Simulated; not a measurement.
Al4SbP3, ordered on the wurtzite lattice (P3m1) with 8 atoms a cell, relaxed with r2SCAN. Space group P3m1 (No. 156), trigonal; conventional cell a = 3.983 Å, c = 13.143 Å, 22.57 Å³ an atom. Around P lie 4 Al at 2.39–2.41 Å; around P lie 4 Al at 2.37–2.42 Å; around P lie 4 Al at 2.39–2.42 Å; around Sb lie 4 Al at 2.56–2.65 Å; around Al lie 4 P at 2.39–2.42 Å; around Al lie 1 P at 2.37 Å and 3 Sb at 2.56 Å; around Al lie 3 P at 2.41 Å and 1 Sb at 2.65 Å.

3 runs of the program on this cell differ in the functional (and in the settings that go with it). Levels are in eV from each run's valence top; v1 is the last filled band, c1 the first empty one.

Run A, mean stress -0.2 GPa (compression positive):
```tsv
point	v5	v3	v1	c1	c2	c3
Γ	-2.01	-1.56	0.00	1.10	1.79	1.86
M	-3.53	-3.00	-1.60	0.93	1.28	1.56
K	-4.28	-3.79	-2.47	1.41	2.14	2.26
A	-2.45	-1.99	-0.01	1.15	1.68	2.54
L	-3.61	-2.92	-1.64	1.02	1.18	1.37
H	-3.96	-3.63	-2.98	2.13	2.21	3.20
```

Run B, mean stress 0.0 GPa (compression positive):
```tsv
point	v5	v3	v1	c1	c2	c3
Γ	-1.94	-1.50	0.00	0.86	1.56	1.59
M	-3.37	-2.87	-1.53	0.62	0.99	1.28
K	-4.07	-3.61	-2.39	1.08	1.83	1.96
A	-2.35	-1.92	-0.01	0.90	1.43	2.28
L	-3.44	-2.79	-1.57	0.70	0.88	1.08
H	-3.77	-3.45	-2.89	1.79	1.84	2.85
```

Run C, mean stress +1.2 GPa (compression positive):
```tsv
point	v5	v3	v1	c1	c2	c3
Γ	-1.84	-1.43	0.00	0.46	1.08	1.17
M	-3.22	-2.73	-1.45	0.37	0.70	0.96
K	-3.91	-3.47	-2.28	0.87	1.48	1.60
A	-2.24	-1.82	-0.01	0.51	1.01	1.79
L	-3.29	-2.66	-1.49	0.45	0.61	0.79
H	-3.63	-3.32	-2.78	1.56	1.62	2.49
```

**Question.** Match the runs to PBE, r2SCAN, HSE06.

**Answer.** A is HSE06, B is r2SCAN, C is PBE. In order of the gap: PBE 0.37, r2SCAN 0.62, HSE06 0.93 eV.

No spin polarisation and no zero-point or thermal motion; the cell was built from a prototype and may be hypothetical.

No spin-orbit coupling is included; it can move band edges with weight on the heavy atoms by tenths of an eV.

The program warns that its thresholds are loose for a hybrid's stress.

The meshes of the hybrids are coarse, so their gaps aren't converged to the digits shown.

Wall times with 8 atoms in the input: PBE band structure, 13 s; r2SCAN single point, 15 s; r2SCAN relaxation, 19 s; PBE relaxation, 39 s; HSE06 single point, 2.5 min. They ran on 4 threads of Arm Neoverse V2. Launch command: `dft run input.yaml --threads 4 --pin off --max-ram 6451MiB --backend cpu --events-out ev --progress --plain --runs-dir out`. This isn't a like-for-like benchmark. The hosts were shared, and the program was a development build.
